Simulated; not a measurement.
Zn₂SeS, ordered on the wurtzite lattice (P3m1) with 4 atoms a cell, relaxed with r2SCAN, was run in a PAW code under altered settings. All numbers are computed, without spin polarisation but where a row says otherwise.

```
CELL_PARAMETERS angstrom
3.90302 0.00000 0.00000
-1.95151 3.38011 0.00000
0.00000 0.00000 6.41090
ATOMIC_POSITIONS crystal
S 0.66667 0.33333 0.00093
Se 0.33333 0.66667 0.49783
Zn 0.66667 0.33333 0.63684
Zn 0.33333 0.66667 0.11440
```

The base run's other keys:
```yaml
kpoints:
  mp_grid: { grid: [6, 6, 2] }
hamiltonian:
  xc: hse06
scf:
  occupations: { method: fixed }
  n_extra_bands: 5
```

It takes 15 iterations with 1677 plane waves at 420 eV and 14 k points, and leaves a mean stress of +1.31 GPa. The gap over this mesh is 2.663 eV. It ran on 4 threads of Arm Neoverse N1, on a shared host.

Outcomes, with energy and stress as changes against the base:

| setting | outcome | ΔF (meV/atom) | Δ mean stress (GPa) | gap on the mesh (eV) | iterations | wall time |
| --- | --- | --- | --- | --- | --- | --- |
| PBE hybrid, exx coeff 0.05, omega 0.5 1/Å | converged | – | +0.8 | 1.656 | 13 | 38 s |
| PBE hybrid, exx coeff 0.15, unscreened | converged | – | +0.2 | 2.584 | 15 | 39 s |
| basis.ecutwfc: 350 | converged, warned | +5.0 | +0.1 | 2.661 | 15 | 30 s |

A dash marks a value that wasn't obtained or can't be compared. Stress is positive in compression. The base took 42 s. The base's mesh is coarse for a hybrid, so its own values aren't converged.

- PBE hybrid, exx coeff 0.05, omega 0.5 1/Å. That is 5 % exact exchange, screened with ω = 0.5 1/Å, against HSE06's 25 % screened at 0.208 1/Å. The mean stress moves by +0.8 GPa and the gap on the mesh by -1.007 eV (to 1.656). Totals of different functionals aren't comparable.
- PBE hybrid, exx coeff 0.15, unscreened. That is 15 % exact exchange, at all ranges, against HSE06's 25 % screened at 0.208 1/Å. The mean stress moves by +0.2 GPa and the gap on the mesh by -0.079 eV (to 2.584). Totals of different functionals aren't comparable.
- basis.ecutwfc: 350. 1249 plane waves in place of 1677. The free energy moves by +5.0 meV an atom, the mean stress by +0.1 GPa and the gap on the mesh by -0.002 eV (to 2.661). The basis is too small: these are errors of the cutoff. Warned: cutoff below recommended.

The runs are scalar-relativistic, without spin-orbit coupling.

The program warns that its thresholds are loose for a hybrid's stress.

The meshes of the hybrids are coarse, so their gaps aren't converged to the digits shown.
